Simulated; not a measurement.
Computed with an electronic-structure code, DFT PBE, scalar-relativistic, plane waves, PAW, and for the lanthanide a 4f-in-core norm-conserving potential. Settings: cutoff 690 eV, Γ-centred meshes spaced at most about 0.3 Å⁻¹, and about 0.25 Å⁻¹ or finer for metals (2π included), Gaussian smearing. No spin polarisation.

Temperature and zero-point effects are left out.

Two relaxed structures of HoAl3Br:

A.

```
CELL_PARAMETERS angstrom
5.79876 0.00000 0.00000
0.00000 5.79876 0.00000
0.00000 0.00000 5.79876
ATOMIC_POSITIONS crystal
Ho 0.50000 0.50000 0.50000
Al 0.00000 0.50000 0.50000
Al 0.50000 0.00000 0.50000
Al 0.50000 0.50000 0.00000
Br 0.00000 0.00000 0.00000
```

B.

```
CELL_PARAMETERS angstrom
5.07728 0.00000 0.00000
0.00000 5.07728 0.00000
0.00000 0.00000 5.07728
ATOMIC_POSITIONS crystal
Ho 0.00000 0.00000 0.00000
Al 0.50000 0.50000 0.00000
Al 0.00000 0.50000 0.50000
Al 0.50000 0.00000 0.50000
Br 0.50000 0.50000 0.50000
```

Question: Which arrangement of the elements on these sites is preferred, and by what margin?

Answer: B is lower, by 0.45 eV/atom. The two share one framework of sites and differ in which element sits where. A has space group Pm-3m (No. 221), 39.0 Å³/atom and no gap on its mesh; B has the antiperovskite type, space group Pm-3m (No. 221), 26.2 Å³/atom and no gap. The shortest distance is 2.90 Å (Ho–Al) in A and 2.54 Å (Al–Br) in B. The denser one is the lower, and pressure would at first widen the difference. Even the lower one lies +0.53 eV/atom against the reference forms of the elements (uncorrected), so neither is stable at this level. In A, Ho has 6 Al at 2.90 Å; Al is surrounded by 2 Ho at 2.90 Å, 4 Br at 4.10 Å and 8 Al at 4.10 Å; Br has 12 Al at 4.10 Å (long against the sum of covalent radii). In B, Ho is surrounded by 12 Al at 3.59 Å; Al is surrounded by 2 Br at 2.54 Å, 4 Ho at 3.59 Å and 8 Al at 3.59 Å; around Br lie 6 Al at 2.54 Å. Both come from invented guesses. The lowest form computed isn't among them: it has space group P4mm (No. 99), 23.3 Å³/atom and lies 0.80 eV/atom below the best shown.

The lanthanide is trivalent by construction, without f bands, f moments or other valences.
